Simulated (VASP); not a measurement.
# AlP (F-43m) in VASP: notebook

The runs below take AlP through single point, relaxation of cell and atoms, with PBEsol.

Everything below comes from runs of VASP 6.6.1. Logs are shortened: lines on timing, memory, paths and dates and some standing lists are left out, and cuts for length are marked.

**Experimental background.**

From a printed reference work, data compilation, for a bulk crystal of AlP at 4.2 K: band gap 2.505 eV (indirect).

The runs below are set against these values where they give the same quantity.

### Step 1. The cell of the first run

It takes space group F-43m (No. 216, cubic). Conventional cell: a = 5.470 Å, b = 5.470 Å, c = 5.470 Å, α = 90.00°, β = 90.00°, γ = 90.00°. Within 3.1 Å of Al (site symmetry -43m) lie 4 P at 2.37 Å. P (site symmetry -43m) has 4 Al at 2.37 Å within 3.1 Å.

### Step 2. Single point, PBEsol

INCAR

```
  ALGO = Normal
  EDIFF = 1E-6
  ENCUT = 500
  GGA = PS
  GGA_COMPAT = F
  ISIF = 2
  ISMEAR = 0
  LASPH = T
  LCHARG = F
  LREAL = F
  LWAVE = F
  NBANDS = 11
  NELM = 120
  PREC = Accurate
  SIGMA = 0.01
```

KPOINTS

```
k-points
0
Gamma
  8 8 8
```

POSCAR

```
AlP
1.0
    0.0000000000      2.7351727429      2.7351727429
    2.7351727429      0.0000000000      2.7351727429
    2.7351727429      2.7351727429      0.0000000000
Al P
1 1
Direct
    0.0000000000      0.0000000000      0.0000000000
    0.7500000000      0.7500000000      0.7500000000
```

Potentials or basis: VASP PAW PBE potentials, release 64 (Al, P).

Started as:

```console
$ cat potpaw_PBE.64/Al/POTCAR potpaw_PBE.64/P/POTCAR > POTCAR
$ mpirun -np 1 vasp_std > vasp.out
```

OUTCAR:

```text
EDIFF = 1E-6
   ENCUT = 500
   GGA = PS
   ISIF = 2
   ISMEAR = 0
   LASPH = T
   LREAL = F
   NELM = 120
   PREC = Accurate

 ion  position               nearest neighbor table
   1  0.000  0.000  0.000-   2 2.37   2 2.37   2 2.37   2 2.37
   2  0.750  0.750  0.750-   1 2.37   1 2.37   1 2.37   1 2.37

  LATTYP: Found a face centered cubic cell.
 ALAT       =     5.4703454858

  Lattice vectors:

 A1 = (   0.0000000000,   2.7351727429,   2.7351727429)
 A2 = (   2.7351727429,   0.0000000000,   2.7351727429)
 A3 = (   2.7351727429,   2.7351727429,   0.0000000000)

Analysis of symmetry for initial positions (statically):
=====================================================================
 Subroutine PRICEL returns:
 Original cell was already a primitive cell.

 Routine SETGRP: Setting up the symmetry group for a
 face centered cubic supercell.

 Subroutine GETGRP returns: Found 24 space group operations
 (whereof 24 operations were pure point group operations)
 out of a pool of 48 trial point group operations.

The static configuration has the point symmetry T_d .

Analysis of symmetry for dynamics (positions and initial velocities):
=====================================================================
 Subroutine PRICEL returns:
 Original cell was already a primitive cell.

 Routine SETGRP: Setting up the symmetry group for a
 face centered cubic supercell.

 Subroutine GETGRP returns: Found 24 space group operations
 (whereof 24 operations were pure point group operations)
 out of a pool of 48 trial point group operations.

The dynamic configuration has the point symmetry T_d .

 Subroutine INISYM returns: Found 24 space group operations
 (whereof 24 operations are pure point group operations),
 and found     1 'primitive' translations

----------------------------------------------------------------------------------------

                                     Primitive cell

  volume of cell :      40.9246

  direct lattice vectors                    reciprocal lattice vectors
     0.000000000  2.735172743  2.735172743    -0.182803811  0.182803811  0.182803811
     2.735172743  0.000000000  2.735172743     0.182803811 -0.182803811  0.182803811
     2.735172743  2.735172743  0.000000000     0.182803811  0.182803811 -0.182803811

  length of vectors
     3.868118388  3.868118388  3.868118388     0.316625488  0.316625488  0.316625488

  position of ions in fractional coordinates (direct lattice)
     0.000000000  0.000000000  0.000000000
     0.750000000  0.750000000  0.750000000

  ion indices of the primitive-cell ions
   primitive index   ion index
                 1           1
                 2           2

----------------------------------------------------------------------------------------

 KPOINTS: k-points

Automatic generation of k-mesh.
 Grid dimensions read from file:
 generate k-points for:    8    8    8

 Generating k-lattice:

  Cartesian coordinates                     Fractional coordinates (reciprocal lattice)
    -0.022850476  0.022850476  0.022850476     0.125000000  0.000000000  0.000000000
     0.022850476 -0.022850476  0.022850476     0.000000000  0.125000000  0.000000000
     0.022850476  0.022850476 -0.022850476     0.000000000  0.000000000  0.125000000

  Length of vectors
     0.039578186  0.039578186  0.039578186

  Shift w.r.t. Gamma in fractional coordinates (k-lattice)
     0.000000000  0.000000000  0.000000000

 Subroutine IBZKPT returns following result:
 ===========================================

 Found     29 irreducible k-points:

 Following reciprocal coordinates:
            Coordinates               Weight
  0.000000  0.000000  0.000000      1.000000
  0.125000  0.000000  0.000000      8.000000
  0.250000  0.000000  0.000000      8.000000
  0.375000  0.000000  0.000000      8.000000
  0.500000  0.000000  0.000000      4.000000
  0.125000  0.125000  0.000000      6.000000
[... 16 lines left out ...]
  0.500000  0.250000  0.125000     48.000000
 -0.375000  0.250000  0.125000     24.000000
 [... further k-points ...]
   k-points           NKPTS =     29   k-points in BZ     NKDIM =     29   number of bands    NBANDS=     11
   number of dos      NEDOS =    301   number of ions     NIONS =      2
   total plane-waves  NPLWV =  21952
   dimension x,y,z NGX =    28 NGY =   28 NGZ =   28
   dimension x,y,z NGXF=    56 NGYF=   56 NGZF=   56
   ions per type =               1   1
   NGX,Y,Z   is equivalent  to a cutoff of  12.03, 12.03, 12.03 a.u.
   NGXF,Y,Z  is equivalent  to a cutoff of  24.07, 24.07, 24.07 a.u.
 SYSTEM =  unknown system
   PREC   = accura    normal or accurate (medium, high low for compatibility)
   ISTART =      0    job   : 0-new  1-cont  2-samecut
   ICHARG =      2    charge: 1-file 2-atom 10-const
   ISPIN  =      1    spin polarized calculation?
   LNONCOLLINEAR =      F non collinear calculations
   LSORBIT =      F    spin-orbit coupling
   LASPH  =      T    aspherical Exc in radial PAW
   ENCUT  =  500.0 eV  36.75 Ry    6.06 a.u.   7.05  7.05  7.05*2*pi/ulx,y,z
   NELM   =    120;   NELMIN=  2; NELMDL= -5     # of ELM steps
   EDIFF  = 0.1E-05   stopping-criterion for ELM
   LREAL  =      F    real-space projection
   EDIFFG = 0.1E-04   stopping-criterion for IOM
   NSW    =      0    number of steps for IOM
   IBRION =     -1    ionic relax: 0-MD 1-quasi-New 2-CG
   NFREE  =      0    steps in history (QN), initial steepest desc. (CG)
   ISIF   =      2    stress and relaxation
   ISYM   =      2    0-nonsym 1-usesym 2-fastsym
   POTIM  = 0.5000    time-step for ionic-motion
   TEBEG  =    0.0;   TEEND  =   0.0 temperature during run
   PSTRESS=    0.0 pullay stress
   NELECT =       8.0000    total number of electrons
   NUPDOWN=      -1.0000    fix difference up-down
   EMIN   =  10.00;   EMAX   =-10.00  energy-range for DOS
   EFERMI =   0.00;   METHOD = LEGACY
   ISMEAR =     0;   SIGMA  =   0.01  broadening in eV -4-tet -1-fermi 0-gaus
   EFERMI_NEDOS =   21; number of points for ismear=-14 and -15
   IALGO  =     38    algorithm
   IMIX   =      4    mixing-type and parameters
     AMIX     =   0.40;   BMIX     =  1.00
     AMIX_MAG =   1.60;   BMIX_MAG =  1.00
  volume/ion in A,a.u.               =      20.46       138.09
  Fermi-wavevector in a.u.,A,eV,Ry     =   0.950116  1.795459 12.282263  0.902721
  Thomas-Fermi vector in A             =   2.078463
   LORBIT       =      0    0 simple, 1 ext, 2 COOP (PROOUT), +10 PAW based schemes
   GGA     = PS    functional components
   LHFCALC =     F    Hartree Fock is set to
   AEXX    =    0.0000 exact exchange contribution
   IVDW    =     0    specifies the selected vdW correction
   LEPSILON=     F    determine dielectric tensor
   LRPA    =     F    only Hartree local field effects (RPA)
 non-spin polarized calculation
 Gauss-broadening in eV      SIGMA  =   0.01
  energy-cutoff  :      500.00
  volume of cell :       40.92
 maximum number of plane-waves:      1056
   NGX = 15   NGY = 15   NGZ = 15

 number of electron       8.0000000 magnetization

 Free energy of the ion-electron system (eV)
  ---------------------------------------------------
  ext. energy  EPLUGINS =         0.00000000
  ---------------------------------------------------
  free energy    TOTEN  =       -10.99516480 eV

  energy without entropy =      -10.99516480  energy(sigma->0) =      -10.99516480

 E-fermi :   4.5932     XC(G=0):  -9.3432

 val. band max:        4.4834243012   @ k =   0.0000   0.0000   0.0000
 cond. band min:       5.9328746064   @ k =   0.5000   0.5000   0.0000
 fundamental gap:      1.4494503052
 Fermi energy:         4.5931614899

 k-point     1 :       0.0000    0.0000    0.0000
  band No.  band energies     occupation
      1      -7.0116      2.00000
      2       4.4834      2.00000
      3       4.4834      2.00000
      4       4.4834      2.00000
      5       7.6390      0.00000
      6       8.9877      0.00000
      7       8.9877      0.00000
      8       8.9877      0.00000
      9      13.2792      0.00000
     10      13.2792      0.00000
     11      14.5393      0.00000

 k-point     2 :       0.1250    0.0000    0.0000
  band No.  band energies     occupation
      1      -6.8391      2.00000
      2       3.2436      2.00000
      3       4.3345      2.00000
      4       4.3345      2.00000
      5       8.0815      0.00000
      6       9.2712      0.00000
      7       9.2712      0.00000
      8       9.4862      0.00000
      9      12.7694      0.00000
     10      12.7694      0.00000
     11      15.1814      0.00000

 k-point     3 :       0.2500    0.0000    0.0000
  band No.  band energies     occupation
      1      -6.3533      2.00000
      2       1.2870      2.00000
      3       4.0395      2.00000
      4       4.0395      2.00000
      5       7.7085      0.00000
      6       9.5716      0.00000
      7       9.5716      0.00000
      8      11.2901      0.00000
      9      12.7387      0.00000
     10      12.7387      0.00000
     11      14.6383      0.00000

 k-point     4 :       0.3750    0.0000    0.0000
  band No.  band energies     occupation
      1      -5.6991      2.00000
      2      -0.3580      2.00000
      3       3.8043      2.00000
      4       3.8043      2.00000
      5       7.3313      0.00000
      6       9.3752      0.00000
      7       9.3752      0.00000
      8      12.4675      0.00000
      9      14.1340      0.00000
     10      14.1340      0.00000
     11      14.9359      0.00000

 k-point     5 :       0.5000    0.0000    0.0000
  band No.  band energies     occupation
      1      -5.3272      2.00000
      2      -1.0724      2.00000
      3       3.7191      2.00000
      4       3.7191      2.00000
      5       7.1954      0.00000
      6       9.2301      0.00000
      7       9.2301      0.00000
      8      12.5480      0.00000
      9      15.9793      0.00000
     10      15.9793      0.00000
     11      16.1260      0.00000
[... 211 lines left out ...]
 k-point    21 :       0.5000    0.5000    0.0000
  band No.  band energies     occupation
      1      -4.6641      2.00000
      2      -0.8375      2.00000
      3       2.3709      2.00000
      4       2.3709      2.00000
      5       5.9329      0.00000
      6       6.8529      0.00000
      7      15.4281      0.00000
      8      15.4281      0.00000
      9      16.3699      0.00000
     10      16.5390      0.00000
     11      16.5390      0.00000

 k-point    22 :       0.3750    0.2500    0.1250
  band No.  band energies     occupation
      1      -5.9420      2.00000
      2       0.9678      2.00000
      3       2.5705      2.00000
      4       3.5639      2.00000
      5       8.2516      0.00000
      6       9.2209      0.00000
      7       9.8391      0.00000
      8      11.2285      0.00000
      9      12.7431      0.00000
     10      15.1929      0.00000
     11      17.2580      0.00000

 k-point    23 :       0.5000    0.2500    0.1250
  band No.  band energies     occupation
      1      -5.3427      2.00000
      2      -0.1450      2.00000
      3       2.0011      2.00000
      4       3.1768      2.00000
      5       8.3450      0.00000
      6       9.1876      0.00000
      7      10.4355      0.00000
      8      11.5154      0.00000
      9      13.8726      0.00000
     10      15.7091      0.00000
     11      17.1852      0.00000

 k-point    24 :      -0.3750    0.2500    0.1250
  band No.  band energies     occupation
      1      -5.0137      2.00000
      2      -0.7072      2.00000
      3       1.8663      2.00000
      4       2.9879      2.00000
      5       8.3422      0.00000
      6       8.9185      0.00000
      7      11.3032      0.00000
      8      12.0946      0.00000
      9      13.3854      0.00000
     10      15.8217      0.00000
     11      17.1349      0.00000

 [... further k-points ...]

------------------------ aborting loop because EDIFF is reached ----------------------------------------

  FORCE on cell =-STRESS in cart. coord.  units (eV):
  Direction    XX          YY          ZZ          XY          YZ          ZX
  --------------------------------------------------------------------------------------
  -------------------------------------------------------------------------------------
  Total        0.0105530      0.0105530      0.0105530      0.0000000      0.0000000      0.0000000
  in kB        0.4131443      0.4131443      0.4131443      0.0000000      0.0000000      0.0000000
  external PRESSURE =       0.4131443 kB  Pullay stress =       0.0000000 kB

 VOLUME and BASIS-vectors are now :
 -----------------------------------------------------------------------------
  energy-cutoff  :      500.00
  volume of cell :       40.92
      direct lattice vectors                 reciprocal lattice vectors
     0.000000000  2.735172743  2.735172743    -0.182803811  0.182803811  0.182803811
     2.735172743  0.000000000  2.735172743     0.182803811 -0.182803811  0.182803811
     2.735172743  2.735172743  0.000000000     0.182803811  0.182803811 -0.182803811

 POSITION                                       TOTAL-FORCE (eV/Angst)
 -----------------------------------------------------------------------------------
      0.00000      0.00000      0.00000        -0.000000      0.000000      0.000000
      4.10276      4.10276      4.10276         0.000000     -0.000000     -0.000000
 -----------------------------------------------------------------------------------
    total drift:                               -0.000000     -0.000000     -0.000000

  FREE ENERGIE OF THE ION-ELECTRON SYSTEM (eV)
  ---------------------------------------------------
  free  energy   TOTEN  =       -10.9951648010 eV

  energy  without entropy=      -10.9951648010  energy(sigma->0) =      -10.99516480
```

Wall time 7.7 s (1 thread of Intel Xeon Platinum 8488C (Sapphire Rapids), shared host); peak memory 0.15 GiB.

Results:

* Free energy: -10.9952 eV
* Pressure: 0.0 GPa
* Band gap on the k mesh: 1.45 eV (least direct gap 3.16 eV)

Levels at points of the mesh, in eV from the valence-band top:
```tsv
k point	band 1	band 2	band 3	band 4	band 5	band 6	band 7	band 8	band 9
(0.00, 0.00, 0.00)	-11.49	0.00	0.00	0.00	3.16	4.50	4.50	4.50	8.80
(0.50, 0.00, 0.00)	-9.81	-5.56	-0.76	-0.76	2.71	4.75	4.75	8.06	11.50
(0.50, 0.50, 0.00)	-9.15	-5.32	-2.11	-2.11	1.45	2.37	10.94	10.94	11.89
```

Caveat: the PAW data sets were made with another functional, which shifts forces and pressure a little.

(Part 1 of 2 ends here.)
